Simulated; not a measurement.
# ThSb (rocksalt): zero-pressure volume and bulk modulus with LDA

An exercise on one series of results from a longer session: the logs are not shown, and one member is left open.

Computed with an electronic-structure code (DFT LDA, scalar-relativistic, plane waves, PAW, unless a step's input says otherwise).

2 further runs of the same task are left out: 1 for a known fault of the program, 1 that didn't finish.

## Starting point

The structure is cubic, space group Fm-3m (No. 225). The conventional cell has a = 6.318 Å, b = 6.318 Å, c = 6.318 Å, α = 90.00°, β = 90.00°, γ = 90.00°. Around Th (site symmetry m-3m) lie 6 Sb at 3.16 Å. Sb (site symmetry m-3m) has 6 Th at 3.16 Å as nearest neighbours.

As a file:

```
CELL_PARAMETERS angstrom
0.00000 3.15900 3.15900
3.15900 0.00000 3.15900
3.15900 3.15900 0.00000
ATOMIC_POSITIONS crystal
Th 0.50000 0.50000 0.50000
Sb 0.00000 0.00000 0.00000
```

An earlier run on this cell at PBE gave 2.12 GPa at 31.525 Å³/atom (6×6×6 mesh), metallic.

Set-up of the first run:

File input.yaml:

```yaml
crystal:
  lattice:
    - [0.0, 3.158998374, 3.158998374]
    - [3.158998374, 0.0, 3.158998374]
    - [3.158998374, 3.158998374, 0.0]
  atoms:
    - { symbol: Th, position: [0.5, 0.5, 0.5] }
    - { symbol: Sb, position: [0.0, 0.0, 0.0] }
basis:
  ecutwfc: 420
  ecutrho_ratio: 4
kpoints:
  mp_grid: { grid: [6, 6, 6] }
hamiltonian:
  xc: lda
scf:
  occupations: { method: gaussian, width: 0.05 }
output:
  forces: true
  stress: true
  eigenvalues: true
```

Started as:

```sh
$ dft run input.yaml --threads 4 --pin off --max-ram 6144MiB --backend cpu --events-out ev --progress --plain --runs-dir out
```

Among the steps run: At the given cell; Stepping to 31.018 Å³/atom; Stepping to 30.651 Å³/atom; Volume × 0.98 of the new zero; Volume × 1.02 of the new zero; Volume × 1.04 of the new zero; Volume × 1.06 of the new zero.

One of the session's tables, all rows but one given; the rest of the session is left out.

It belongs to the step «Energy and pressure against volume». 

| volume (Å³/atom) | energy (meV/atom) | pressure (GPa) |
| --- | --- | --- |
| 30.038 | 3.62 | 1.93 |
| 30.651 | 0.00 | 0.00 |
| 31.264 | 3.37 | -1.73 |
| 31.877 | ? | ? |
| 32.490 | 28.29 | -4.68 |

**Question.** Estimate the row for volume (Å³/atom) = 31.877.

Worked estimate for «energy (meV/atom)». A straight line through the neighbours (31.264, 3.37) and (32.490, 28.29) gives 3.37 + (28.29 − 3.37) × (31.877 − 31.264) / (32.490 − 31.264) = 15.83; a parabola fitted to 3 rows on both sides gives 12.80.

As computed: energy (meV/atom): 13.02; pressure (GPa): -3.28. In «energy (meV/atom)» the line misses by +2.81 and the parabola by -0.22.

Wall times with 2 atoms in the input, where recorded: PBE single point, 0.47 s; LDA single point (7 runs), 0.49 to 0.54 s each. They ran on 4 threads of Arm Neoverse V2. Each time covers all that its run computed. The hosts were shared, so the times are rough. The program was a development build.
